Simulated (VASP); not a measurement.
Slab: Ni5C2, a slab with vacuum.

```
Ni C
1.0
     2.49200    0.00000    0.00000
    -1.24600    2.15814    0.00000
     0.00000    0.00000   23.83600
Ni C
5 2
Direct
  0.00000 0.00000 0.27270
  0.33333 0.66667 0.35803
  0.66667 0.33333 0.44336
  0.00000 0.00000 0.52870
  0.33333 0.66667 0.61403
  0.33333 0.66667 0.72730
  0.66667 0.33333 0.72730
```

The cell was built by a generator and needn't be a form met in nature.

Base run:

| Item | Value |
| --- | --- |
| Program | VASP 6.6.1 |
| Functional | optB88-vdW |
| Potentials or basis | VASP PAW PBE potentials, release 64 (Ni, C) |
| Cutoff | 520 eV |
| k mesh | 12 × 12 × 1 |
| Occupations | fermi-dirac, width 0.05 eV |
| Spin | collinear spin, ferromagnetic start |
| Starting moments | [1.0, 1.0, 1.0, 1.0, 1.0, 0.0, 0.0] μB |

Its results: band gap on the k mesh none (metal or under the smearing width); net moment 3.27 μB per cell; site moments Ni +0.66, +0.68, +0.64; C -0.01, +0.01 μB; largest force 0.215 eV/Å.

The run is repeated on the same cell with these changes: functional from optB88-vdW to vdW-DF2. What comes out?

Band gap on the k mesh none (metal or under the smearing width); net moment 3.16 μB per cell; site moments Ni +0.64, +0.65, +0.63, +0.62; C -0.01, +0.01 μB; largest force 0.338 eV/Å.

Caveats: the PAW data sets were made with another functional, which shifts forces and pressure a little.

Wall-clock times with 7 atoms in the input: vdW-DF2 single point, 11 min; optB88-vdW single point, 12 min. They ran on one MPI rank of AMD EPYC 9R14 (Zen 4). Launch command: `mpirun -np 1 vasp_std > vasp.out`. This isn't a like-for-like benchmark. The hosts were shared with other jobs.
